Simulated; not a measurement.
Ba2SeO as one 4-atom ordering (R-3m) on the rocksalt lattice, relaxed with r2SCAN, was run under altered settings. All numbers are computed, without spin polarisation but where a row says otherwise.

```yaml
crystal:
  lattice:
    - [2.13528, 1.23281, 7.10328]
    - [-2.13528, 1.23281, 7.10328]
    - [0.00000, -2.46561, 7.10328]
  atoms:
    - { symbol: O, position: [0.00000, 0.00000, 0.00000] }
    - { symbol: Se, position: [0.50000, 0.50000, 0.50000] }
    - { symbol: Ba, position: [0.26373, 0.26373, 0.26373] }
    - { symbol: Ba, position: [0.73627, 0.73627, 0.73627] }
```

The base run's other keys:
```yaml
kpoints:
  mp_grid: { grid: [4, 4, 4] }
hamiltonian:
  xc: hse06
scf:
  occupations: { method: fixed }
  n_extra_bands: 5
```

It takes 17 iterations with 2165 plane waves at 420 eV and 13 k points, and leaves a mean stress of -0.28 GPa. The gap over this mesh is 2.637 eV. It ran on 4 threads of Arm Neoverse N1, on a shared host.

Outcomes, with energy and stress as changes against the base:
```tsv
setting	outcome	ΔF (meV/atom)	Δ mean stress (GPa)	gap on the mesh (eV)	iterations	wall time
PBE hybrid, exx coeff 0.4, omega 0.3 1/Å	converged	–	-0.4	2.866	19	56 s
hamiltonian.xc: r2scan50 (cutoff then 500 eV)	converged	–	-0.7	5.025	23	91 s
scf.exx.q_mesh: [3, 3, 3]	refused	–	–	–	–	1.1 s
scf.occupations: cold 0.05	converged	0.0	0.0	2.637	15	48 s
```
A dash marks a value that wasn't obtained or can't be compared. Stress is positive in compression. The base took 49 s.

- PBE hybrid, exx coeff 0.4, omega 0.3 1/Å. That is 40 % exact exchange, screened with ω = 0.3 1/Å, against HSE06's 25 % screened at 0.208 1/Å. The mean stress moves by -0.4 GPa and the gap on the mesh by +0.229 eV (to 2.866). Totals of different functionals aren't comparable.
- hamiltonian.xc: r2scan50. The cutoff follows the functional, from 420 to 500 eV. The mean stress moves by -0.7 GPa and the gap on the mesh by +2.388 eV (to 5.025). It's another functional on the same cell, so totals aren't comparable.
- scf.exx.q_mesh: [3, 3, 3]. The program doesn't start. Error: invalid value for `scf.exx.q_mesh`: must divide elementwise kpoints.mp_grid.grid

Within 1 meV an atom, 0.1 GPa and 0.005 eV of the base stay: scf.occupations: cold 0.05.

Spin-orbit coupling is left out.

The stress of a hybrid is loosely converged in these runs.
